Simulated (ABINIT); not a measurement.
Crystal: NdS.

```
CELL_PARAMETERS angstrom
3.77245 0.00000 0.00000
-1.88622 3.26703 0.00000
0.00000 0.00000 3.68172
ATOMIC_POSITIONS crystal
Nd 0.00000 0.00000 0.00000
S 0.66667 0.33333 0.50000
```

The cell comes from a database or a generator and needn't be the stable form of this composition.

Base run:

```yaml
Program: ABINIT 10.8.3 (patched build)
Functional: LDA
Potentials_or_basis: JTH PAW LDA v2.0
Cutoff: 680 eV
k_mesh: 6 × 6 × 5
Occupations: gaussian, width 0.05 eV
Spin: collinear spin, ferromagnetic start
Starting_moments: "[3.0, 0.0] μB"
Hubbard_terms: Nd f U = 6 eV
```

Its results: band gap on the k mesh none (metal or under the smearing width); pressure 3.9 GPa; net moment 3.82 μB per cell; site moments Nd +3.51; S -0.04 μB.

Question: After a change of settings the same cell gave: band gap on the k mesh none (metal or under the smearing width); pressure 5.0 GPa; net moment 3.82 μB per cell; site moments Nd +3.55; S -0.03 μB. Which change was it?
A. hubbard terms from Nd f U = 6 eV to Nd f U = 5 eV
B. functional from LDA to PBE; potentials or basis from JTH PAW LDA v2.0 to JTH PAW PBE v2.0
C. functional from LDA to PBEsol; potentials or basis from JTH PAW LDA v2.0 to JTH PAW PBE v2.0

Answer: A.

Caveats: the magnetic or orbital state may not be the lowest; spin-orbit coupling is left out, which moves the levels of the heavy elements.

Not every run made on this cell is shown here.

Timing: 4 timed runs behind this (inputs of 2 atoms) needed 97 s to 4.5 min of wall time each, on one thread of Arm Neoverse V2. Of these: LDA+U single point, 97 s; PBE+U single point, 2 min; PBEsol+U single point, 2.6 min. Launch command: `abinit run.abi > log 2>&1`. Each time covers all that its run computed. The hosts were shared with other jobs, which can slow a run.
